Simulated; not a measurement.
A single-point run of the program (plane waves, PAW) on Zn2TeS as one 4-atom ordering (P-4m2) on the zincblende lattice, with the lines that name the functional removed. The cell was relaxed with r2SCAN and then strained (epitaxial +1.37 % in the xy plane, free normal strain -1.62 %), with the atoms relaxed again with r2SCAN; k points keep the names of the unstrained zone.

```yaml
crystal:
  lattice:
    - [4.13840, 0.00000, 0.00000]
    - [0.00000, 4.13840, 0.00000]
    - [0.00000, 0.00000, 5.63147]
  atoms:
    - { symbol: S, position: [0.00000, 0.00000, 0.00000] }
    - { symbol: Zn, position: [0.00000, 0.50000, 0.78172] }
    - { symbol: Te, position: [0.50000, 0.50000, 0.50000] }
    - { symbol: Zn, position: [0.50000, 0.00000, 0.21828] }
```

```
Pseudopotential: S, paw, valence charge 6, recommended cutoff 420 eV
Pseudopotential: Zn, paw, valence charge 12, recommended cutoff 420 eV
Pseudopotential: Te, paw, valence charge 16, recommended cutoff 420 eV
Crystal: 4 atoms, lattice volume = 96.447 Å³
Basis set: ecut = 420 eV, 1891 PW (Γ)
Bands: 28, of which v1, the nominal top of the filled ones, is band 23 counted from 1 (22 counted from 0)
Symmetry: 8 space group operations
Space group: P-4m2 (ITA 115)
k-points: 30 of 144 (time reversal used)
preconditioner: auto → Resta (q_TF=auto, 2.412 Å⁻¹)  ε∞=5.8  [insulator: Δε(μ)=0.996 eV  σ=0.020 eV  ℏωp=22.7 eV]
SCF 1 converged in 7 iterations: F = -14522.389166 eV  dr2 = 4.02e-8
SCF converged after 7 iterations
Free energy (F): -14522.389166 eV
Fermi energy:    7.110166 eV
--- Per-component energies (eV) ---
  E_band       = -265.348097
  E_kinetic    = 549.159494
  E_local      = -5387.092044
  E_nonlocal   = 946.750166
  E_hartree    = 2550.515298
  E_xc         = -495.220947
  E_vxc        = -294.780841
  E_paw        = -8919.404150
  E_vpaw       = -1180.415327
  E_ewald      = -3767.096087
--- Forces (eV/Å), atoms counted from 1 ---
  atom   1  S       0.00000      0.00000      0.00000
  atom   2  Zn      0.00000      0.00000      0.01175
  atom   3  Te      0.00000      0.00000      0.00000
  atom   4  Zn      0.00000      0.00000    -0.01175
--- Stress (GPa, compression-positive) ---
        0.751842       0.000000       0.000000
        0.000000       0.751842       0.000000
        0.000000       0.000000       1.767857
  P = ⅓ Tr σ = 1.0905 GPa (10.905 kbar)
--- Band table (eV; the first three rows and the last of 30) ---
  k-point 0: bands = […, 1.8167, 3.9235, 3.9235, 6.4085, 6.6066, 6.6066, 7.5982, 9.2318, 9.6178, 11.8257, …]
  k-point 1: bands = […, 2.4252, 4.1037, 4.1037, 5.1958, 6.2544, 6.2544, 8.6666, 9.5786, 10.0193, 11.1597, …]
  k-point 2: bands = […, 3.4562, 3.9276, 4.3421, 4.3421, 5.8656, 5.8656, 9.3553, 9.8463, 10.3702, 11.0484, …]
  k-point 29: bands = […, 1.6626, 1.6626, 3.6031, 3.7417, 3.7417, 3.9482, 11.4614, 11.4614, 11.4838, 12.2086, …]
```

The file bands.tsv (bands near the Fermi energy, numbered from 0, rounded):
```tsv
# k_distance	band_18	band_19	band_20	band_21	band_22	band_23	band_24	band_25	band_26
# fermi_ev = 7.110166
# [0, 0, 0] at k_distance = 0.000000
# [0, 0.5, 0] at k_distance = 0.759132
# [0.5, 0.5, 0] at k_distance = 1.518265
# [0, 0, 0.5] at k_distance = 2.728131
# [0, 0.5, 0.5] at k_distance = 3.487263
# [0.5, 0.5, 0.5] at k_distance = 4.246395
# levels_relative_to = fermi_ev
0.000	-3.187	-3.187	-0.702	-0.504	-0.504	0.488	2.122	2.508	4.716
0.759	-4.678	-3.124	-3.022	-2.486	-0.898	2.517	3.695	4.444	5.003
1.518	-5.557	-3.200	-2.698	-2.698	-2.341	1.936	2.489	2.502	2.502
2.728	-3.183	-2.768	-2.768	-1.245	-1.245	2.245	2.736	3.260	3.938
3.487	-5.596	-2.458	-1.584	-1.386	-0.798	1.119	2.365	4.866	5.248
4.246	-5.448	-3.507	-3.368	-3.368	-3.162	4.351	4.351	4.374	5.098
```
In order the rows are Γ, X, M, Z, R, A.

**Question.** Which level of theory was used?
A. Hartree-Fock
B. PBE
C. LDA
D. r2SCAN

**Answer.** B. PBE. There is no exchange loop, so no exact exchange. PBE gives a direct gap of 0.99 eV at Γ. The log narrows the family; the member has to be judged from the numbers.

Run as `dft run input.yaml --threads 4 --pin off --max-ram 3686MiB --backend cpu --events-out ev --progress --plain --runs-dir out`. It took 2.4 s on 4 threads of Arm Neoverse V2, with other jobs on the host; peak host memory 0.4 GiB.

(Calculated; spin-unpolarised; the phase may be known or hypothetical.)

No spin-orbit coupling is included; it can move band edges with weight on the heavy atoms by tenths of an eV.
